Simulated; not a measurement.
# GeI2: the cost of one run

Method: reference: DFT, HSE06, plane waves, PAW.

The COD entry's cell or inner coordinates are ideal or old and differ from later refinements, so a difference from it is no clean test against experiment.

6 further runs of the same task are left out: 4 for a known fault of the program, 2 that didn't finish.

### 1 The structure to begin with

Symmetry: P-3m1, No. 164, trigonal system. Conventional cell: a = 4.224 Å, b = 4.224 Å, c = 6.883 Å, α = 90.00°, β = 90.00°, γ = 120.00°. Ge (site symmetry -3m) is surrounded by 6 I at 3.00 Å. Around I (site symmetry 3m) lie 3 Ge at 3.00 Å.

Coordinates:

```cif
data_structure
_symmetry_space_group_name_H-M 'P-3m1'
_symmetry_Int_Tables_number 164
_cell_length_a 4.2244
_cell_length_b 4.2244
_cell_length_c 6.8833
_cell_angle_alpha 90.000
_cell_angle_beta 90.000
_cell_angle_gamma 120.000
_cell_volume 106.38
loop_
_atom_site_label
_atom_site_type_symbol
_atom_site_symmetry_multiplicity
_atom_site_Wyckoff_symbol
_atom_site_fract_x
_atom_site_fract_y
_atom_site_fract_z
_atom_site_occupancy
Ge1 Ge 1 a 0.00000 0.00000 0.00000 1
I1 I 2 d 0.33333 0.66667 0.25372 1
```

### 2 The reference run

File input.yaml:

```yaml
crystal:
  lattice:
    - [4.2244272767, 0.0, 0.0]
    - [-2.1122136383, 3.6584613381, 0.0]
    - [0.0, 0.0, 6.8833111249]
  atoms:
    - { symbol: Ge, position: [0.0, 0.0, 0.0] }
    - { symbol: I, position: [0.3333333333, 0.6666666667, 0.2537184242] }
    - { symbol: I, position: [0.6666666667, 0.3333333333, 0.7462815758] }
kpoints:
  mp_grid: { grid: [6, 6, 2] }
hamiltonian:
  xc: hse06
scf:
  occupations: { method: fixed }
  n_extra_bands: 4
output:
  forces: true
  stress: true
  eigenvalues: true
```

Command:

```console
$ dft run input.yaml --threads 4 --pin off --max-ram 3686MiB --backend cpu --events-out ev --progress --plain --runs-dir out
```

What time and memory should one allow on 4 threads of an x86-64 CPU, shared host?

About 95 s, with a peak of 1.8 GiB.
